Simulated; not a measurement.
The system is AlP.

```
Al P
1.0
     0.00000    2.82125    2.82125
     2.82125    0.00000    2.82125
     2.82125    2.82125    0.00000
Al P
1 1
Direct
  0.50000 0.50000 0.50000
  0.00000 0.00000 0.00000
```

The cell was built by a generator and needn't be a form met in nature.

```yaml
Program: an electronic-structure code
Task: relaxation of cell and atoms
Functional: LDA
Potentials_or_basis: built-in PAW
Cutoff: "420 eV (not typed: the program's choice for these potentials)"
k_mesh: 8 × 8 × 8
Occupations: fermi-dirac, width 0.05 eV
Spin: no spin polarisation
```

At the start: volume 22.46 Å³/atom.

**Question.** How do energy, volume and symmetry change on relaxing?

**Answer.** It ends after 6 steps and the volume is 15.65 Å³/atom (-30.3 %); space group Fm-3m (No. 225, to 0.05 Å).

Step by step:
| step | energy change (eV) | largest force (eV/Å) | volume (Å³) |
| --- | --- | --- | --- |
| 1 | 0.0000 | 0.0000 | 44.91 |
| 2 | -0.6541 | 0.0000 | 38.81 |
| 3 | -1.0561 | 0.0000 | 33.02 |
| 4 | -1.0799 | 0.0000 | 30.57 |
| 5 | -1.0862 | 0.0000 | 31.31 |
| 6 | -1.0851 | 0.0000 | 31.31 |

Final structure:
```xyz
2
Lattice="0.0000 2.5015 2.5015 2.5015 0.0000 2.5015 2.5015 2.5015 0.0000" Properties=species:S:1:pos:R:3 pbc="T T T"
Al    2.5015    2.5015    2.5015
P     0.0000    0.0000    0.0000
```

Caveat: the volume moved by over 15 %; the plane-wave basis is chosen anew once the cell has moved, so the energies of steps on either side of that aren't comparable; the PAW data sets come from PBE, with cores solved anew for the run's functional, which leaves a small shift of forces and pressure.

Time and hardware: the LDA cell relaxation behind this (2 atoms in its input) took 2.7 s of wall time on 2 threads of Arm Neoverse V2, with a peak memory of 0.27 GiB. Command: `dft run input.yaml --threads 2 --pin off --max-ram 5632MiB --backend cpu --events-out ev --progress --plain --runs-dir out`. The host was shared with other jobs. The program was a development build.
